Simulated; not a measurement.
The calculation used DFT PBE, scalar-relativistic, plane waves, PAW. Settings: cutoff 420 eV, Γ-centred meshes spaced at most about 0.3 Å⁻¹, and about 0.25 Å⁻¹ or finer for metals (2π included), Gaussian smearing. No spin polarisation.

All energies are static (0 K, no zero-point motion).

Problem. Order these relaxed structures of Yb2TiZnC2 by energy, lowest first, with the energy over the lowest of them.
1.

Space group P4/mmm (No. 123). a = 4.066 Å, b = 4.066 Å, c = 6.588 Å, α = 90.00°, β = 90.00°, γ = 90.00°
```
atom  site  symmetry       x       y       z
  Yb    2h       4mm  0.5000  0.5000  0.2309
  Ti    1a     4/mmm  0.0000  0.0000  0.0000
  Zn    1b     4/mmm  0.0000  0.0000  0.5000
   C    2f      mmm. 0.0000  0.5000  0.0000
```

2.

Space group P-3m1 (No. 164). a = 3.276 Å, b = 3.276 Å, c = 10.517 Å, α = 90.00°, β = 90.00°, γ = 120.00°
```tsv
atom	site	symmetry	x	y	z
Yb	2d	3m.	0.3333	0.6667	0.2489
Ti	1b	-3m.	0.0000	0.0000	0.5000
Zn	1a	-3m.	0.0000	0.0000	0.0000
C	2d	3m.	0.3333	0.6667	0.6167
```

Solution. 2 (0 meV/atom), 1 (164 meV/atom). Counting C atoms around Ti, Yb and Zn (those within 1.25 times the shortest such distance or 1.15 times the sum of covalent radii; a plus sign parts nearer from farther groups; the shortest distance is added where it is long for a bond): cell 2 has Yb 3, Ti 6, Zn 6+6 from 4.5 Å; cell 1 has Yb 4, Ti 4, Zn 8 from 3.9 Å. Both come from invented guesses.

The 4f shell of Yb is treated without a Hubbard U. Cells relaxed within their symmetry can be saddle points. Some structure types and database cells were kept out of the candidates from the start, so a known form may be missing.
